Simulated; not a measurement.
This trial cell of SiO was written down by chemical analogy (P-4, No. 81). Its size is a guess.

```cif
data_structure
_symmetry_space_group_name_H-M 'P 1'
_symmetry_Int_Tables_number 1
_cell_length_a 3.9000
_cell_length_b 3.9000
_cell_length_c 6.7000
_cell_angle_alpha 90.000
_cell_angle_beta 90.000
_cell_angle_gamma 90.000
_cell_volume 101.91
loop_
_atom_site_label
_atom_site_type_symbol
_atom_site_fract_x
_atom_site_fract_y
_atom_site_fract_z
_atom_site_occupancy
Si1 Si 0.00000 0.00000 0.00000 1
Si2 Si 0.00000 0.50000 0.69400 1
Si3 Si 0.50000 0.00000 0.30600 1
Si4 Si 0.50000 0.50000 0.50000 1
O1 O 0.74000 0.80000 0.14200 1
O2 O 0.20000 0.74000 0.85800 1
O3 O 0.80000 0.26000 0.85800 1
O4 O 0.26000 0.20000 0.14200 1
```

Level of theory: DFT PBE, scalar-relativistic, plane waves, PAW. Cutoff 420 eV, Gaussian smearing, Γ-centred meshes. Cell and atoms relax first on a coarse mesh, the cell is then made exact in the group found at 0.06 to 0.08 Å, and last on a converged mesh; the steps can't lower the symmetry of their start. No spin polarisation.

A guess keeps its type if space group and coordination stay and the shape of the cell changes little (axis ratios within about 15 %, angles within 6°); the volume may change.

Question: Does this structure survive the relaxation?

Answer: It keeps its type. The symmetry stays P-4 (No. 81). The volume per atom grows by 25.4 %, from 12.7 to 16.0 Å³. The shortest distance goes from 1.59 Å (Si–O) to 1.63 Å (Si–O). The ratio c/a of the conventional cell changes by a factor of 0.90. Counting neighbours within 15 % of an atom's shortest distance, the start has O 2, Si 2/4 and the end O 2, Si 2/4.

The zero of energy is the elements' standard structures at the same level (O₂ as a molecule); no fitted shifts are applied.

Question: At what energy does it end?

Answer: −1.737 eV/atom.

The last run used a 6×6×4 mesh (in the run's order of axes) for its 8-atom cell and Gaussian smearing of 0.02 eV. A later test with randomly moved atoms came back to the same energy, though modes that don't fit the test's cell weren't probed. Another cell of the same search, in Imma, lies 74 meV/atom lower, so this cell isn't the stable form at this level.

In counts of neighbours, a slash parts the counts of unlike sites.

Timing: 3 of the runs behind this (PBE cell relaxation; inputs of 4 to 8 atoms) took 42 s to 1.7 min of wall time each, on one thread of Arm Neoverse V2. Launch command: `dft run input.yaml --threads 1 --pin off --max-ram 2560MiB --backend cpu --events-out ev --progress --plain --runs-dir out`. The hosts were shared, and the program was a development build.
